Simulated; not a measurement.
Computed with an electronic-structure code, DFT PBE, scalar-relativistic, plane waves, PAW. All cells share a 420 eV cutoff and Γ-centred k meshes spaced at most about 0.3 Å⁻¹ (2π included). No spin polarisation.

Each guess is relaxed in cell and atoms at zero pressure, on a coarse mesh first where it starts far from rest and then on a converged one. The steps can't lower the symmetry of the start, but it can rise. Energies are static (0 K, no zero-point motion).

Two unrelaxed guesses for ScAl2N3:

A.

Space group I4/mmm (No. 139). a = 3.361 Å, b = 3.361 Å, c = 14.260 Å, α = 90.00°, β = 90.00°, γ = 90.00°
```tsv
atom	site	symmetry	x	y	z
Sc	2a	4/mmm	0.0000	0.0000	0.0000
Al	4e	4mm	0.5000	0.5000	0.1667
N	4e	4mm	0.5000	0.5000	0.3333
N	2b	4/mmm	0.5000	0.5000	0.0000
```

B.

Space group Cmc2_1 (No. 36). a = 10.152 Å, b = 5.861 Å, c = 5.415 Å, α = 90.00°, β = 90.00°, γ = 90.00°
| atom | site | symmetry | x | y | z |
| --- | --- | --- | --- | --- | --- |
| Sc | 4a | m.. | 0.5000 | 0.8333 | 0.5000 |
| Al | 8b | 1 | 0.1667 | 0.8333 | 0.5000 |
| N | 8b | 1 | 0.1667 | 0.8333 | 0.1200 |
| N | 4a | m.. | 0.5000 | 0.8333 | 0.1200 |

Task: Which guess leads to the lower structure, and by how much?

Result: B ends lower, by 129 meV/atom. A: I4/mmm at 13.4 Å³/atom → I4/mmm at 9.6 Å³/atom; B: Cmc2_1 at 13.4 Å³/atom → Cmc2_1 at 11.7 Å³/atom. Counting N atoms around Al and Sc (those within 1.25 times the shortest such distance or 1.15 times the sum of covalent radii), the end of A has Sc 6, Al 6 and the end of B has Sc 4, Al 4. End of A. Conventional cell: a = 3.031 Å, c = 12.561 Å. Sc has 6 N at 2.14–2.18 Å, 8 Al at 3.03 Å and 4 Sc at 3.03 Å; Al has 1 N at 1.96 Å, 5 N at 2.14 Å, 8 Al at 2.94–3.03 Å and 4 Sc at 3.03 Å; N on a site of symmetry 4mm is surrounded by 1 Al at 1.96 Å, 4 Al at 2.14 Å and 1 Sc at 2.18 Å; 1 more site not described. End of B. Conventional cell: a = 9.877 Å, b = 5.681 Å, c = 5.021 Å. Sc has 4 N at 2.10–2.17 Å, 1 N at 2.85 Å, 8 Al at 3.09–3.25 Å and 2 Sc at 3.22 Å; around Al lie 4 N at 1.90–1.93 Å, 4 Sc at 3.09–3.25 Å, 6 Al at 3.11–3.24 Å and 1 N at 3.12 Å; N on a site of symmetry 1 has 3 Al at 1.90 Å and 1 Sc at 2.10 Å; 1 more site not described.

Ends held by symmetry can be saddle points.
